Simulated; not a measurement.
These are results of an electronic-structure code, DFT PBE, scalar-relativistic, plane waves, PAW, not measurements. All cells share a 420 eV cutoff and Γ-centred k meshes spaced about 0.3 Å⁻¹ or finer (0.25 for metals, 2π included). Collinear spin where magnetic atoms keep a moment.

All energies are static (0 K, no zero-point motion).

Compare these two cells of Cr₃As₂, each relaxed at this level.

A. (ferromagnetic moments up to 1.7 μB)

Space group P4mm (No. 99). a = 3.503 Å, b = 3.503 Å, c = 6.245 Å, α = 90.00°, β = 90.00°, γ = 90.00°
```
atom  site  symmetry       x       y       z
  Cr    2c      2mm. 0.5000  0.0000  0.9838
  Cr    1a       4mm  0.0000  0.0000  0.3078
  As    1a       4mm  0.0000  0.0000  0.7045
  As    1b       4mm  0.5000  0.5000  0.2901
```

B. (opposed moments up to 1.7 μB)

Space group P-6m2 (No. 187). a = 4.079 Å, b = 4.079 Å, c = 4.980 Å, α = 90.00°, β = 90.00°, γ = 120.00°
| atom | site | symmetry | x | y | z |
| --- | --- | --- | --- | --- | --- |
| Cr | 2h | 3m. | 0.3333 | 0.6667 | 0.7327 |
| Cr | 1a | -6m2 | 0.0000 | 0.0000 | 0.0000 |
| As | 1b | -6m2 | 0.0000 | 0.0000 | 0.5000 |
| As | 1e | -6m2 | 0.6667 | 0.3333 | 0.0000 |

Task: Which would you expect to be lower, and how large is the difference?

Result: B is lower, by 96 meV/atom. A has space group P4mm (No. 99), 15.3 Å³/atom and no gap on its mesh; B has space group P-6m2 (No. 187), 14.3 Å³/atom and no gap. Counting As atoms around Cr (those within 1.25 times the shortest such distance or 1.15 times the sum of covalent radii; a slash parts the counts of unlike sites), A has Cr 4/5 and B has Cr 5/6. Their magnetic states differ too, which can make part of the margin. The denser one is the lower, and pressure would at first widen the difference. In A, Cr on a site of symmetry 2mm is surrounded by 4 As at 2.47–2.59 Å, 4 Cr at 2.48 Å and 2 Cr at 2.68 Å; Cr on a site of symmetry 4mm is surrounded by 5 As at 2.48 Å and 4 Cr at 2.68 Å; around As on its first site lie 5 Cr at 2.47–2.48 Å; 1 more site not described. In B, around Cr on a site of symmetry 3m lie 1 Cr at 2.32 Å, 6 As at 2.62–2.71 Å and 4 Cr at 2.66–2.71 Å; around Cr on a site of symmetry -6m2 lie 5 As at 2.35–2.49 Å and 6 Cr at 2.71 Å; As on its first site is surrounded by 8 Cr at 2.49–2.62 Å; 1 more site not described. Both come from trial cells of a structure search.

The magnetic state reached may not be the lowest. Cells relaxed within their symmetry can be saddle points. Some candidate types were left out of the draw beforehand, so a known form may be missing.

Wall time of the runs, where recorded: PBE cell relaxation (2 runs, 5 atoms), 8.4 to 9.7 min each on one thread; PBE phonon run, 14 min on 3 threads. They ran on Arm Neoverse V1. Launch command of the longest: `dft run input.yaml --threads 3 --pin off --max-ram 7680MiB --backend cpu --events-out ev --progress --plain --runs-dir out`. The times give a sense of scale, and aren't a controlled comparison. The hosts were shared, so the times are rough. The program was a development build.
